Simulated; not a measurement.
Input

```yaml
crystal:
  lattice:
    - [3.454457563, 0.0, 0.0]
    - [-1.7272287815, 2.9916480058, 0.0]
    - [0.0, 0.0, 11.421265321]
  atoms:
    - { symbol: Sn, position: [1.0, 1.0, 0.0] }
    - { symbol: Sn, position: [1.0, 1.0, 0.5] }
    - { symbol: Sn, position: [0.3333333333, 0.6666666667, 0.25] }
    - { symbol: Sn, position: [0.6666666667, 0.3333333333, 0.75] }
hamiltonian:
  xc: pbesol
  pseudopotentials:
    kind: paw
    paw:
      Sn: "pseudopotentials/Sn.paw"
basis:
  ecutwfc: 420
  fft_grid_basis: typed
kpoints:
  mp_grid: { grid: [12, 12, 4], shift: [0, 0, 0] }
magnetization:
  spin_polarized: false
scf:
  occupations: { method: fermi_dirac, width: 0.1 }
  lower_state_search: "off"
output:
  stress: true
  write_density: true
  write_potential: true
  elf: true
  volumetric_format: npy
```

Output

```
Warning: the record states the generating functional pbe (its physics header spells it `PBE`), which answers neither for hamiltonian.xc's functional nor for the pbesol family's — results may be inconsistent (PPs are generated against a specific XC)
Engine: dft, x86_64-unknown-linux-gnu
Pseudopotentials: kind: paw
Pseudopotential: Sn, paw, valence charge 14, recommended cutoff 420 eV (normal) 
Functional definition: PBEsol
  exchange = pbesol_x
  correlation = pbesol_c
Crystal: 4 atoms, lattice volume = 118.033 Å³
Basis set: ecut = 420 eV, 2295 PW (Γ)
Bands: 34, of which v1, the nominal top of the filled ones, is band 28 counted from 1 (27 counted from 0)
Symmetry: 24 space group operations
Space group: P63/mmc (ITA 194), of the structure as read, at distance tolerance 4.9e-5 Å
k-points: 57 of 576
Non-local potential: Sn, projectors of the file, l = 0: 2, l = 1: 2, l = 2: 2, l = 3: 2
PAW form: soft (Blöchl's): semilocal exchange-correlation on the pseudo side does not see the compensation charge
PAW frozen core: Sn, regenerated for the run's functional, and the local potential with it (the file was generated under x = pbe(κ = 0.804, μ = 0.2195149727645171), c = pbe(β = 0.06672455060314922))
PAW one-centre angular grid: Sn, 590 points (default); XC on 64 Gauss nodes
Initial density: superposition of atomic densities (neutral atoms: chi_scale 0, normalization atom), corrected by the library's trained network
Initial wavefunctions: pseudopotential atomic-orbital guess
Functional: x = pbesol(κ = 0.804, μ = 0.12345679012345678), c = pbesol(β = 0.046)
SCF iter   1: F=—  HF=-23798.851137 eV  |F-HF|=—  |Δ(HF+E_count)|=         —  Δρ=2.43e-3  dr2=3.87e-3  ethr=1.77e-3  ⟨swp⟩=6.9  Hψ=8279  notcnv=0
SCF iter   2: F=—  HF=-23798.846057 eV  |F-HF|=—  |Δ(HF+E_count)|=   5.08e-3  Δρ=1.32e-3  dr2=1.24e-3  ethr=6.91e-6  ⟨swp⟩=2.8  Hψ=3888  notcnv=0
SCF iter   3: F=—  HF=-23798.845671 eV  |F-HF|=—  |Δ(HF+E_count)|=   3.85e-4  Δρ=2.38e-4  dr2=4.85e-5  ethr=2.22e-6  ⟨swp⟩=2.0  Hψ=3507  notcnv=0
SCF iter   4: F=—  HF=-23798.845652 eV  |F-HF|=—  |Δ(HF+E_count)|=   1.98e-5  Δρ=1.94e-4  dr2=3.10e-5  ethr=8.67e-8  ⟨swp⟩=2.0  Hψ=3528  notcnv=0
SCF iter   5: F=—  HF=-23798.845636 eV  |F-HF|=—  |Δ(HF+E_count)|=   1.53e-5  Δρ=7.84e-5  dr2=5.17e-6  ethr=5.54e-8  ⟨swp⟩=2.0  Hψ=3062  notcnv=0
SCF iter   6: F=—  HF=-23798.845634 eV  |F-HF|=—  |Δ(HF+E_count)|=   2.48e-6  Δρ=1.96e-5  dr2=3.16e-7  ethr=9.23e-9  ⟨swp⟩=2.0  Hψ=3296  notcnv=0
SCF iter   7: F=-23798.845634 eV  HF=-23798.845634 eV  |F-HF|=8.55e-9  |Δ(HF+E_count)|=   1.62e-7  Δρ=2.97e-6  dr2=7.84e-9  ethr=1.79e-10  ⟨swp⟩=10.7  Hψ=13861  notcnv=0
SCF 1 converged in 7 iterations: F = -23798.845634 eV  dr2 = 7.84e-9
SCF converged after 7 iterations
Free energy (F): -23798.845634 eV
Harris-Foulkes:  -23798.845634 eV  (|F-HF|=8.55e-9)
Internal energy: -23798.761769 eV  (E = F + TS)
E sigma→0 (E₀):  -23798.803701 eV
Entropy (-TS):   -0.083865 eV (-20.966 meV/atom)
Fermi energy:    9.550676 eV
--- Per-component energies (eV) ---
  E_band       = -390.315060
  E_kinetic    = 741.028398
  E_local      = -3529.075561  (includes V_loc(G=0)·N_el)
  E_nonlocal   = -124.217181
  E_hartree    = 2156.884927
  E_xc         = -1516.787223
  E_vxc        = -386.479338  (∫ρ·V_xc dr)
  E_paw        = -16252.043176  (= ΣΔE_a)
  E_vpaw       = -1405.348307  (= ΣTr[D̂ρ^β])
  E_aug_tail   = -0.000002  (compensation charges beyond the density's cutoff)
  E_ewald      = -5275.691310
  E_core_change = 1.139359  (= ΣΔE_core)
  E_smearing   = -0.083865  (= −TS)
  E_closure    = 0.000000  (closes the sum)
  Σ components = -23798.845634   (vs F -23798.845634, Δ=0.00e0)
--- Stress (GPa, compression-positive) ---
       -4.594678       0.000000       0.000000
        0.000000      -4.594678       0.000000
        0.000000       0.000000      -4.709499
  P = ⅓ Tr σ = -4.6330 GPa (-46.330 kbar)
--- Band table (eV; the first three rows and the last of 57) ---
  k-point 0: bands = ["-11.8738", "-11.8715", "-11.8667", "-11.8667", "-11.8657", "-11.8657", "-11.8648", "-11.8645", "-11.8577", "-11.8577", "-11.8531", "-11.8531", "-11.8170", "-11.8170", "-11.7940", "-11.7940", "-11.7799", "-11.7799", "-11.7531", "-11.7531", "-0.9979", "0.1698", "0.1758", "2.7740", "5.3318", "10.2901", "10.2933", "14.9884", "14.9884", "15.6614", "15.6614", "15.7555", "15.7555", "16.4646"]
  k-point 1: bands = ["-11.8735", "-11.8718", "-11.8656", "-11.8656", "-11.8647", "-11.8645", "-11.8639", "-11.8639", "-11.8593", "-11.8593", "-11.8551", "-11.8551", "-11.8145", "-11.8145", "-11.8001", "-11.8001", "-11.7730", "-11.7730", "-11.7558", "-11.7558", "-0.9244", "-0.3373", "0.8181", "2.3498", "5.9060", "8.6263", "12.0770", "15.0391", "15.0391", "15.4155", "15.4155", "15.6124", "16.0252", "16.0252"]
  k-point 2: bands = ["-11.8727", "-11.8727", "-11.8646", "-11.8646", "-11.8626", "-11.8626", "-11.8626", "-11.8626", "-11.8596", "-11.8596", "-11.8596", "-11.8596", "-11.8083", "-11.8083", "-11.8083", "-11.8083", "-11.7630", "-11.7630", "-11.7630", "-11.7630", "-0.7039", "-0.7039", "1.5737", "1.5737", "7.1304", "7.1304", "13.9146", "13.9146", "15.1865", "15.1865", "15.1865", "15.1865", "16.3151", "16.3151"]
  k-point 56: bands = ["-11.8877", "-11.8877", "-11.8612", "-11.8612", "-11.8272", "-11.8272", "-11.8264", "-11.8264", "-11.8107", "-11.8107", "-11.8092", "-11.8092", "-11.7941", "-11.7941", "-11.7910", "-11.7910", "-11.7585", "-11.7585", "-11.7525", "-11.7525", "4.0942", "4.0942", "4.0980", "4.0980", "6.7878", "6.7878", "7.7395", "7.7395", "8.4328", "8.4328", "8.5605", "8.5605", "12.3135", "12.3135"]
```

Run time: the PBEsol equation of state behind this (4 atoms in its input) took 7.2 s of wall time on 2 threads (processor not recorded). The program was a development build.
